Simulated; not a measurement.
An input:

```yaml
crystal:
  lattice:
    - [-4.5518183266, 4.5502086563, 2.4635522435]
    - [4.5502086563, -4.5518183266, 2.4635522435]
    - [4.5966489926, 4.5966489926, -2.4665003576]
  atoms:
    - { symbol: Rb, position: [0.9999685455, 3.14545e-05, 1.0] }
    - { symbol: Rb, position: [0.7500314545, 0.2499685455, 0.5] }
hamiltonian:
  xc: pbe
  pseudopotentials:
    kind: paw
    paw:
      Rb: "pseudopotentials/Rb.paw"
basis:
  ecutwfc: 420
  fft_grid_basis: typed
kpoints:
  mp_grid: { grid: [9, 9, 6], shift: [0, 0, 0] }
magnetization:
  spin_polarized: false
scf:
  occupations: { method: fermi_dirac, width: 0.1 }
  lower_state_search: "off"
output:
  stress: true
  write_density: true
  write_potential: true
  elf: true
  volumetric_format: npy
```

Terminal output

```
Engine: dft, x86_64-unknown-linux-gnu
Pseudopotentials: kind: paw
Pseudopotential: Rb, paw, valence charge 9, recommended cutoff 420 eV (normal) 
Functional definition: PBE
  parameter kappa = 0.804
  parameter beta = 0.06672455060314922
  exchange = pbe_x(kappa = kappa, mu = beta*pi^2/3)
  correlation = pbe_c(beta = beta)
Crystal: 2 atoms, lattice volume = 206.108 Å³
Basis set: ecut = 420 eV, 4065 PW (Γ)
Bands: 13, of which v1, the nominal top of the filled ones, is band 9 counted from 1 (8 counted from 0)
Symmetry: 4 space group operations
Space group: C2/c (ITA 15), of the structure as read, at distance tolerance 5.9e-5 Å
k-points: 140 of 486
Non-local potential: Rb, projectors of the file, l = 0: 3, l = 1: 2, l = 2: 2
PAW form: soft (Blöchl's): semilocal exchange-correlation on the pseudo side does not see the compensation charge
PAW one-centre angular grid: Rb, 110 points (default); XC on 64 Gauss nodes
Initial density: superposition of atomic densities (neutral atoms: chi_scale 0, normalization atom), corrected by the library's trained network
Initial wavefunctions: pseudopotential atomic-orbital guess
Functional: x = pbe(κ = 0.804, μ = 0.2195149727645171), c = pbe(β = 0.06672455060314922)
SCF iter   1: F=—  HF=-6534.601570 eV  |F-HF|=—  |Δ(HF+E_count)|=         —  Δρ=2.74e-4  dr2=2.01e-4  ethr=1.77e-3  ⟨swp⟩=7.1  Hψ=12023  notcnv=0
SCF iter   2: F=—  HF=-6534.603017 eV  |F-HF|=—  |Δ(HF+E_count)|=   1.45e-3  Δρ=1.92e-4  dr2=1.24e-4  ethr=1.12e-6  ⟨swp⟩=3.2  Hψ=5318  notcnv=0
SCF iter   3: F=—  HF=-6534.603134 eV  |F-HF|=—  |Δ(HF+E_count)|=   1.18e-4  Δρ=9.63e-5  dr2=5.29e-5  ethr=6.89e-7  ⟨swp⟩=1.9  Hψ=1988  notcnv=0
SCF iter   4: F=—  HF=-6534.603142 eV  |F-HF|=—  |Δ(HF+E_count)|=   7.39e-6  Δρ=2.96e-5  dr2=4.52e-6  ethr=2.94e-7  ⟨swp⟩=1.9  Hψ=2033  notcnv=0
SCF iter   5: F=—  HF=-6534.603145 eV  |F-HF|=—  |Δ(HF+E_count)|=   3.67e-6  Δρ=8.11e-6  dr2=3.43e-7  ethr=2.51e-8  ⟨swp⟩=2.9  Hψ=3028  notcnv=0
SCF iter   6: F=-6534.603146 eV  HF=-6534.603146 eV  |F-HF|=3.84e-8  |Δ(HF+E_count)|=   2.69e-7  Δρ=3.32e-6  dr2=5.23e-8  ethr=5.56e-10  ⟨swp⟩=11.5  Hψ=15008  notcnv=0
SCF 1 converged in 6 iterations: F = -6534.603146 eV  dr2 = 5.23e-8
SCF converged after 6 iterations
Free energy (F): -6534.603146 eV
Harris-Foulkes:  -6534.603146 eV  (|F-HF|=3.84e-8)
Internal energy: -6534.540565 eV  (E = F + TS)
E sigma→0 (E₀):  -6534.571855 eV
Entropy (-TS):   -0.062581 eV (-31.290 meV/atom)
Fermi energy:    1.461594 eV
--- Per-component energies (eV) ---
  E_band       = -248.647375
  E_kinetic    = 381.027303
  E_local      = -1481.807908  (includes V_loc(G=0)·N_el)
  E_nonlocal   = 347.069962
  E_hartree    = 424.426166
  E_xc         = -258.170765
  E_vxc        = -269.866197  (∫ρ·V_xc dr)
  E_paw        = -5236.021791  (= ΣΔE_a)
  E_vpaw       = -73.925616  (= ΣTr[D̂ρ^β])
  E_aug_tail   = -0.000002  (compensation charges beyond the density's cutoff)
  E_ewald      = -711.063530
  E_smearing   = -0.062581  (= −TS)
  E_closure    = -0.000000  (closes the sum)
  Σ components = -6534.603146   (vs F -6534.603146, Δ=0.00e0)
--- Stress (GPa, compression-positive) ---
       -0.152434       0.009943      -0.005168
        0.009943      -0.152434      -0.005168
       -0.005168      -0.005168      -0.170067
  P = ⅓ Tr σ = -0.1583 GPa (-1.583 kbar)
--- Band table (eV; the first three rows and the last of 140) ---
  k-point 0: bands = ["-27.5835", "-27.5772", "-11.7051", "-11.7033", "-11.6271", "-11.6264", "-11.6262", "-11.6260", "-0.3441", "2.4613", "3.1163", "3.6255", "3.6998"]
  k-point 1: bands = ["-27.5831", "-27.5776", "-11.7003", "-11.6989", "-11.6368", "-11.6321", "-11.6254", "-11.6218", "-0.2229", "2.1582", "2.9262", "3.7062", "3.9901"]
  k-point 2: bands = ["-27.5819", "-27.5788", "-11.6871", "-11.6867", "-11.6518", "-11.6477", "-11.6239", "-11.6208", "0.1318", "1.4094", "3.1886", "3.7318", "3.8851"]
  k-point 139: bands = ["-27.5803", "-27.5803", "-11.7154", "-11.7154", "-11.6272", "-11.6272", "-11.6184", "-11.6184", "1.3323", "1.3323", "1.9282", "1.9282", "4.3771"]
```

Launched by

```sh
dft run input.yaml --threads 1 --pin off --max-ram 3584MiB --backend cpu --events-out ev --progress --plain --runs-dir out
```

On 1 thread of Intel(R) Xeon(R) Platinum 8259CL CPU @ 2.50GHz (Skylake/Cascade Lake) (shared host) this took about 35 s of wall time and 35 s of CPU time.
